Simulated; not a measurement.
Below is a relaxed structure of Ga4AsN3. The cell was found from a structure generator's guess, not taken from experiment.

The calculation used DFT PBE, scalar-relativistic, plane waves, PAW. Cutoff 420 eV, Γ-centred mesh, Gaussian smearing, no spin polarisation.

```cif
data_structure
_symmetry_space_group_name_H-M 'P 1'
_symmetry_Int_Tables_number 1
_cell_length_a 4.8596
_cell_length_b 4.8596
_cell_length_c 4.8596
_cell_angle_alpha 90.000
_cell_angle_beta 90.000
_cell_angle_gamma 90.000
_cell_volume 114.77
loop_
_atom_site_label
_atom_site_type_symbol
_atom_site_fract_x
_atom_site_fract_y
_atom_site_fract_z
_atom_site_occupancy
Ga1 Ga 0.22706 0.77294 0.22706 1
Ga2 Ga 0.22706 0.22706 0.77294 1
Ga3 Ga 0.77294 0.77294 0.77294 1
Ga4 Ga 0.77294 0.22706 0.22706 1
As1 As 0.50000 0.50000 0.50000 1
N1 N 0.50000 0.00000 0.00000 1
N2 N 0.00000 0.00000 0.50000 1
N3 N 0.00000 0.50000 0.00000 1
```

Formation energies are uncorrected and refer to the elements' standard structures at the same level (N₂ as a molecule).

Problem. What space group does it have?

Solution. P-43m (No. 215), with As and N ordered on zinc blende sites. Conventional cell: a = 4.860 Å. Around Ga lie 3 N at 2.05 Å and 1 As at 2.30 Å; As has 4 Ga at 2.30 Å; N is surrounded by 4 Ga at 2.05 Å.

Problem. What is its formation energy per atom?

Solution. −0.13 eV/atom.

Problem. Is it a metal?

Solution. There is no gap on the 8×8×8 mesh, but valence and conduction bands meet within 0.015 eV, so at this level it has a zero gap rather than a metal's Fermi surface.

The last run used an 8×8×8 mesh for its 8-atom cell and Gaussian smearing of 0.10 eV. The zero gap may come from the functional, which often closes small gaps. The reference form of As is held partly by dispersion forces, which this level lacks. A structure relaxed within its symmetry needn't be a true minimum. Another cell of Ga4AsN3 relaxed alike, in P-4m2, lies 63 meV/atom lower, so this cell isn't the stable form at this level.

Wall time of the runs with 8 atoms in the input, where recorded: PBE single point, 6.9 s; PBE cell relaxation (3 runs), 40 s to 4.9 min each. They ran on one thread of Arm Neoverse V1. Launch command: `dft run input.yaml --threads 1 --pin off --max-ram 2560MiB --backend cpu --events-out ev --progress --plain --runs-dir out`. This isn't a like-for-like benchmark. The hosts were shared, and the program was a development build.
